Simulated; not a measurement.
## What a change of settings does to a run on VO

The cell is built from the rocksalt type as a first guess.

First run: DFT, PBE, PAW with the program's default frozen-core files, scalar-relativistic.

```yaml
crystal:
  lattice:
    - [0.0, 2.2322827293, 2.2322827293]
    - [2.2322827293, 0.0, 2.2322827293]
    - [2.2322827293, 2.2322827293, 0.0]
  atoms:
    - { symbol: V, position: [0.0, 0.0, 0.0], spin: 1.5 }
    - { symbol: O, position: [0.5, 0.5, 0.5] }
magnetization:
  spin_polarized: true
kpoints:
  mp_grid: { grid: [13, 13, 13] }
scf:
  occupations: { method: fermi_dirac, width: 0.03 }
hamiltonian:
  xc: pbe
  pseudopotentials: { kind: paw }
output:
  forces: true
  stress: true
relax:
  f_tol: 0.005
  max_steps: 80
  cell: {}
```

Result: converged; relaxed volume 9.565 Å³/atom; moment 1.76 μB; 74 SCF iterations in all.

Semilocal functionals without U often leave such compounds metallic or with too small a gap, and the real magnetic order may differ.

The input is then changed:

```diff
@@ -5,6 +5,6 @@
     - [2.2322827293, 2.2322827293, 0.0]
   atoms:
-    - { symbol: V, position: [0.0, 0.0, 0.0], spin: 1.5 }
-    - { symbol: O, position: [0.5, 0.5, 0.5] }
+    - { symbol: V, position: [0.0, 0.0, 0.0], spin: -4.0 }
+    - { symbol: O, position: [0.5, 0.5, 0.5], spin: 2.0 }
 magnetization:
   spin_polarized: true
@@ -23,3 +23,5 @@
   max_steps: 80
   cell: {}
+basis:
+  ecutwfc: "800 eV"
```

Q: Predict the outcome of the changed run.

A: It converged; relaxed volume 9.562 Å³/atom; moment -1.76 μB; 61 SCF iterations in all.

The results part of its log:

```
basis re-selected at this cell: Δ(F+E_penalty+E_count) = +3.690e-4 eV, ΔP = +0.005 GPa vs the last step (what re-selecting the basis moved, of the pressure what is left beyond the Pulay correction that the steps carried, after the strain that the cell walked since its last selection, with what the two solves' SCF thresholds leave and, on support functions, any second-order correction that the steps lacked; it is no measure of the basis error at this ecutwfc). This SCF's stress stands 4.57e-3 GPa from its target on what of the cell is left free (relax.cell.stress_tol is 5.00e-2 GPa) and its largest allowed force component is 3.84e-29 eV/Å (relax.f_tol is 5.00e-3 eV/Å): within both
SCF converged after 7 iterations
Magnetization: -1.7588 μB (8.6206 up, 10.3794 down)
Absolute magnetization: 1.7588 μB (∫|ρ↑−ρ↓|, with the PAW one-centre terms)
Spin contamination: 0.0038 ħ² per cell (⟨S²⟩ above its minimum at these occupations)
Per-site moments (μB) at R_I (Å): [(-1.3541286846885066, 0.875533097281943), (-0.07051736900931568, 0.875533097281943)]
Free energy (F): -3480.239544 eV
Harris-Foulkes:  -3480.239544 eV  (|F-HF|=4.55e-13)
Internal energy: -3480.232344 eV  (E = F + TS)
E sigma→0 (E₀):  -3480.235944 eV
Entropy (-TS):   -0.007200 eV (-3.600 meV/atom)
Fermi energy:    17.184008 eV
--- Per-component energies (eV) ---
  E_band       = -125.365555
  E_kinetic    = 512.823527
  E_local      = -1131.926815  (includes V_loc(G=0)·N_el)
  E_nonlocal   = 7.318059
  E_hartree    = 491.567086
  E_xc         = -203.533552
  E_vxc        = -258.692872  (∫ρ·V_xc dr)
  E_paw        = -1274.023644  (= ΣΔE_a)
  E_vpaw       = -238.021792  (= ΣTr[D̂ρ^β])
  E_aug_tail   = 0.000192  (compensation charges beyond the density's cutoff)
  E_ewald      = -1882.457196
  E_smearing   = -0.007200  (= −TS)
  E_closure    = 0.000000  (closes the sum)
  Σ components = -3480.239544   (vs F -3480.239544, Δ=0.00e0)
--- Forces (eV/Å), atoms counted from 1 ---
  atom   1  V      0.00000000    -0.00000000    -0.00000000
  atom   2  O     -0.00000000     0.00000000     0.00000000
  max |Σ_I F_I| component: 5.78e-29 eV/Å
--- Stress (GPa, compression-positive) ---
        0.004567      -0.000000      -0.000000
       -0.000000       0.004567      -0.000000
       -0.000000      -0.000000       0.004567
  P = ⅓ Tr σ = 0.0046 GPa (0.046 kbar)
--- Relaxed structure (6 steps of the walk, 5 accepted, 1 SCFs on fresh bases) ---
  F+E_penalty+E_count = -3480.23954408 eV   max|allowed force component| = 3.839e-29 eV/Å   (the final SCF, on the basis selected at the relaxed cell)
  cell:  # Å, volume = 19.1239 Å³
    - [4.139989745934294e-34, 2.122504478259256, 2.122504478259256]
    - [2.122504478259256, -1.3363409277355453e-33, 2.122504478259256]
    - [2.122504478259256, 2.122504478259256, -9.096035230598767e-34]
  atoms:
    - { symbol: V, position: [-4.493554958493718e-36, 7.189687933609852e-36, 3.594843966792972e-36] }
    - { symbol: O, position: [0.5000000000000001, 0.5000000000000001, 0.5000000000000001] }
```

Run times: of two timed runs behind this (inputs of 2 atoms), the shorter took 34 s of wall time and the longer 35 s, on one thread (processor not recorded). Launch command of the longer: `dft run input.yaml --threads 1 --pin off --max-ram 3072MiB --backend cpu --events-out ev --progress --plain --runs-dir out`. The program was a development build.
